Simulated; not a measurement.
**Forms of Si4B: one energy to predict**

Level of theory: DFT PBE, scalar-relativistic, plane waves, PAW. Settings: cutoff 420 eV, Γ-centred meshes spaced at most about 0.3 Å⁻¹, and about 0.25 Å⁻¹ or finer for metals (2π included), Gaussian smearing. No spin polarisation.

Temperature and zero-point effects are left out. Rows are sorted by volume; energies count from the lowest form computed. Coordination counts Si atoms around B (those within 1.25 times the shortest such distance or 1.15 times the sum of covalent radii, 1.27 where that leaves under three). The table shows 7 of 12 forms computed.

```
row    form    source  atoms  coordination  V (Å³/atom)  gap on mesh (eV)  ΔE (meV/atom)
  1  I4/mmm  invented      5           B 8         12.9                 0              ?
  2  P2_1/c  invented     10           B 6         13.8                 0            304
  3   Im-3m  invented      5           B 8         13.8                 0            476
  4   Fd-3m  invented     10           B 4         13.9                 0            387
  5   Pm-3m  invented      5           B 6         14.1                 0            606
  6  I4_1/a  invented     10           B 4         17.0                 0              0
  7    R-3m  invented     10           B 3         17.5                 0            126
```

The cell of row 1:

```cif
data_structure
_symmetry_space_group_name_H-M 'P 1'
_symmetry_Int_Tables_number 1
_cell_length_a 4.8890
_cell_length_b 4.8890
_cell_length_c 4.8890
_cell_angle_alpha 95.355
_cell_angle_beta 95.355
_cell_angle_gamma 144.424
_cell_volume 64.74
loop_
_atom_site_label
_atom_site_type_symbol
_atom_site_fract_x
_atom_site_fract_y
_atom_site_fract_z
_atom_site_occupancy
Si1 Si 0.50000 0.23840 0.73840 1
Si2 Si 0.23840 0.50000 0.73840 1
Si3 Si 0.50000 0.76160 0.26160 1
Si4 Si 0.76160 0.50000 0.26160 1
B1 B 0.00000 0.00000 0.00000 1
```

Q: Estimate the missing energy, and say where the row ranks.

A: 0.38 eV/atom, which puts it above row 2 and level, within the accuracy, with row 4. Counting Si atoms around B, row 1 has B 8 and the lowest form (row 6) has B 4. Row 1 holds Si–Si units of three or more atoms (shortest 2.44 Å); the lowest form (row 6) holds Si–Si bonds in all directions (shortest 2.37 Å).

An observed structure of this formula, if there is one, may be missing.

For metals, differences of a few meV/atom aren't resolved. Even the lowest of the cells shown lies +0.14 eV/atom against the elements. Cells relaxed within their symmetry can be saddle points. Some structure types and database cells were kept out of the candidates from the start, so a known form may be missing.

The two most open forms are the lowest in energy, but neither density nor boron coordination alone sets the order. Row 4 shares fourfold boron with row 6 yet lies far higher, and row 1 is the densest form without being the least favourable. The silicon framework therefore probably matters as much as the boron site. Silicon gains most from directional, near-tetrahedral sp³ bonds. In row 1 it instead forms square units with strongly bent angles, while boron, with few valence electrons, is spread over eight silicon contacts that cannot all be full two-electron bonds. This plausibly accounts for much of its 0.38 eV/atom penalty.

The zero gap of row 6 fits simple electron counting: boron replacing silicon in a tetrahedral network leaves the bonding states incompletely filled. Its positive energy against the elements also agrees with the limited solubility of boron in silicon. Compression would favour row 1 over row 6 through its smaller volume, but the energies given do not establish a transition.
